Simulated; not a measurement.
## What DFT gives for MgSe

```
CELL_PARAMETERS angstrom
0.00000 2.68896 2.68896
2.68896 0.00000 2.68896
2.68896 2.68896 0.00000
ATOMIC_POSITIONS crystal
Se 0.50000 0.50000 0.50000
Mg 0.00000 0.00000 0.00000
```

Single point with PBE, no spin polarisation. Cutoff 420 eV, PAW datasets, 8×8×8 Γ-centred k mesh, cold filling (width 0.0147 eV).

Band edges: Within 0.7 eV of the edges, the states project mainly on Se p (97 %) below the gap and on Mg s (80 %) above it.
Electronic structure: The gap is 1.89 eV, indirect (the least direct gap found is 2.89 eV).
Formation energy: -1.22 eV an atom against the elements' usual phases (free molecules for gases, crystals otherwise, with no correction for O₂ or N₂), so it is bound against them; other compounds may still compete. Relaxing would lower it.
Stress: The pressure is 5.1 GPa (compression positive), so with the atoms held at these fractions the cell would first expand.
Contacts: Se–Mg at 2.69 Å: least valence density 0.16 e/Å³ and ELF 0.08 there, a closed-shell (ionic or weak) contact. These are pseudo-fields; inside the PAW spheres they differ from the all-electron ones.

Origin: a known structure type with other elements, at an estimated volume, so it need not be a known compound.

The run behind this (2 atoms in its input) needed 18 s on one thread (processor not recorded). The program was a development build.
